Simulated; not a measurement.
**Stability of a relaxed cell of HfCd$_{2}$**

Atoms and cell were relaxed at zero pressure (-7.8 % in volume from the start). The relaxed cell:

```
Hf Cd
1.0
     0.00000    3.99372    3.99372
     3.99372    0.00000    3.99372
     3.99372    3.99372    0.00000
Hf Cd
2 4
Direct
  0.00000 0.00000 0.00000
  0.25000 0.25000 0.25000
  0.62500 0.62500 0.62500
  0.12500 0.62500 0.62500
  0.62500 0.62500 0.12500
  0.62500 0.12500 0.62500
```

Space group Fd-3m (No. 227); conventional cell a = 7.987 Å, b = 7.987 Å, c = 7.987 Å, α = 90.00°, β = 90.00°, γ = 90.00°.

Computed with plane-wave PAW DFT: PBE, 420 eV cutoff, 7×7×7 Γ-centred mesh, fermi-dirac occupations of width 0.100 eV. Spin: none; no U, no spin-orbit coupling.

What is its formation energy?

0.116 eV an atom at 0 K against the elements' lowest computed crystals and the free molecules of gases, with no empirical correction.

Is it stable against splitting into other phases?

Among the phases that we computed and relaxed alike, the lowest mixture with other formulas is 33 % Cd + 67 % HfCd (shares of atoms). The cell lies 174 meV an atom above it, so it would gain by splitting into them.

The start was: a known structure type with other elements put in, at an estimated volume. An invented cell need not be a known compound.

Caveats: differences under 20 meV an atom lie within the error of meshes and cutoff; the relaxation keeps the start's symmetry, so a distorted cell may lie lower.

Cost: the run behind this (6 atoms in its input) needed 25 s of wall time on 2 threads (processor not recorded). The command was `dft run input.yaml --threads 2 --pin off --max-ram 2560MiB --backend cpu --events-out ev --progress --plain --runs-dir out`. The program was a development build.
